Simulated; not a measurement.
Level of theory: DFT PBE, scalar-relativistic, plane waves, PAW. All cells share a 420 eV cutoff and Γ-centred k meshes spaced at most about 0.3 Å⁻¹ (about 0.25 or finer for metals, 2π included). No spin polarisation.

These are static total energies at zero pressure.

Two relaxed structures of Zn2B3:

1.

```yaml
crystal:
  lattice:
    - [4.78676, 0.00000, 0.00000]
    - [0.00000, 6.75127, 0.00000]
    - [0.00000, 0.00000, 3.57079]
  atoms:
    - { symbol: Zn, position: [0.00000, 0.19884, 0.33612] }
    - { symbol: Zn, position: [0.00000, 0.80116, 0.33612] }
    - { symbol: Zn, position: [0.50000, 0.30116, 0.66388] }
    - { symbol: Zn, position: [0.50000, 0.69884, 0.66388] }
    - { symbol: B, position: [0.83142, 0.00000, 0.82535] }
    - { symbol: B, position: [0.16858, 0.00000, 0.82535] }
    - { symbol: B, position: [0.33142, 0.50000, 0.17465] }
    - { symbol: B, position: [0.66858, 0.50000, 0.17465] }
    - { symbol: B, position: [0.50000, 0.00000, 0.84815] }
    - { symbol: B, position: [0.00000, 0.50000, 0.15185] }
```

2.

```yaml
crystal:
  lattice:
    - [-1.44263, 1.72754, 5.41838]
    - [1.44263, -1.72754, 5.41838]
    - [1.44263, 1.72754, -5.41838]
  atoms:
    - { symbol: Zn, position: [0.67368, 0.17368, 0.50000] }
    - { symbol: Zn, position: [0.32632, 0.82632, 0.50000] }
    - { symbol: B, position: [0.00000, 0.00000, 0.00000] }
    - { symbol: B, position: [0.25563, 0.50000, 0.75563] }
    - { symbol: B, position: [0.74437, 0.50000, 0.24437] }
```

Question: Which would you expect to be lower, and how large is the difference?

Answer: Cell 2 is lower, by 166 meV/atom. Cell 1 has space group Pmmn (No. 59), 11.5 Å³/atom and no gap on its mesh; cell 2 has space group Immm (No. 71), 10.8 Å³/atom and no gap. Counting B atoms around Zn (those within 1.25 times the shortest such distance or 1.15 times the sum of covalent radii; a plus sign parts nearer from farther groups; the shortest distance is added where it is long for a bond), cell 1 has Zn 1+4+2 and cell 2 has Zn 6 from 2.5 Å. Cell 1 holds B–B chains (shortest 1.59 Å); cell 2 holds B–B nets (shortest 1.69 Å). The denser one is the lower, and pressure would at first widen the difference. Even the lower one lies +0.28 eV/atom against the reference forms of the elements (uncorrected), so neither is stable at this level. In cell 1, Zn has 1 B at 2.14 Å, 4 B at 2.35–2.40 Å, 2 B at 2.64 Å and 3 Zn at 2.68–2.75 Å; B on a site of symmetry m has 2 B at 1.59–1.61 Å, 4 Zn at 2.35–2.40 Å and 2 Zn at 2.64 Å; B on a site of symmetry mm2 has 2 B at 1.59 Å and 2 Zn at 2.14 Å. In cell 2, Zn has 6 B at 2.52–2.55 Å and 6 Zn at 2.79–2.89 Å; around B on a site of symmetry mmm lie 4 B at 1.69 Å and 4 Zn at 2.55 Å; around B on a site of symmetry m2m lie 4 B at 1.69–1.77 Å and 4 Zn at 2.52 Å. Both come from invented guesses.

Cells relaxed within their symmetry can be saddle points.
